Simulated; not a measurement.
## Relaxing YCl3

Computed with DFT PBE, scalar-relativistic, plane waves, PAW. Cutoff 420 eV, Γ-centred k mesh, Gaussian smearing, no spin polarisation in the final step.

YCl3 was placed on the ReO3 structure type (Pm-3m, No. 221), with Y in place of Re, Cl in place of O, at a guessed volume.

```
CELL_PARAMETERS angstrom
5.18905 0.00000 0.00000
0.00000 5.18905 0.00000
0.00000 0.00000 5.18905
ATOMIC_POSITIONS crystal
Y 0.00000 0.00000 0.00000
Cl 0.50000 0.00000 0.00000
Cl 0.00000 0.50000 0.00000
Cl 0.00000 0.00000 0.50000
```

Cell and atoms relax at zero pressure; the relaxation can't lower the symmetry of the start.

Energies over the elements count from the elements' standard structures at the same level (Cl₂ as a molecule), with no empirical corrections.

Question: What does it relax into?

Answer: It keeps Pm-3m (No. 221). The result has the ReO3 structure. Conventional cell: a = 5.285 Å. Y is coordinated by 6 Cl at 2.64 Å; around Cl lie 2 Y at 2.64 Å.

```xyz
4
Lattice="5.2847 0.0000 0.0000 0.0000 5.2847 0.0000 0.0000 0.0000 5.2847" Properties=species:S:1:pos:R:3 pbc="T T T"
Y     0.0000    0.0000    0.0000
Cl    2.6424    0.0000    0.0000
Cl    0.0000    2.6424    0.0000
Cl    0.0000    0.0000    2.6424
```

Question: What are its volume, energy, density and gap?

Answer: The volume per atom is 36.90 Å³. The density is 2.20 g/cm³, the energy over the elements is -2.292 eV/atom and the gap on the 6×6×6 mesh is 3.97 eV.

The final run used a 6×6×6 mesh on its 4-atom cell and 0.02 eV smearing. Symmetry constrained the relaxation, so the result can be a saddle point.

Cost: 2 runs of about 0.33 core-minutes in all, on Arm Neoverse V1 (shared hosts).